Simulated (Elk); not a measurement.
**A metal with nuclear charge 4.00 (Be)**

Elk 11.2.3 (with local patches), all-electron APW+lo, PBE, scalar-relativistic bands, R·Kmax = 7.5, lmax = 8, energies extrapolated to zero smearing, Fermi–Dirac smearing of 0.054 eV, spheres of 1.91 bohr, meshes bcc 22×22×22, fcc 21×21×21, hcp 20×20×11; all structures at 7.44 Å³/atom, hcp at c/a = 1.62. For eight real non-magnetic metals such differences agreed with a second LAPW code within 2 meV/atom on the same meshes, but the meshes themselves leave up to 10 meV/atom. N(EF) comes from the interpolated density of states. The volume was set, not relaxed.

```json
{"structure": "bcc", "E − E(bcc, no spin) (meV/atom)": "0.0", "N(EF), interpolated DOS (states/eV/atom)": "?"}
{"structure": "fcc", "E − E(bcc, no spin) (meV/atom)": "-19.5", "N(EF), interpolated DOS (states/eV/atom)": "0.04"}
{"structure": "hcp", "E − E(bcc, no spin) (meV/atom)": "?", "N(EF), interpolated DOS (states/eV/atom)": "0.06"}
```

**Question.** What belongs in the row "bcc", column "N(EF), interpolated DOS (states/eV/atom)"?

**Answer.** 0.10.

**Question.** Fill in "E − E(bcc, no spin) (meV/atom)" for the row "hcp".

**Answer.** -93.3.

Timing: 3 timed runs behind this took 9.9 to 25 s of wall time each, on one thread of Arm Neoverse V1. Launch command: `OMP_NUM_THREADS=1 elk`. The hosts were shared with other jobs, which can slow a run.
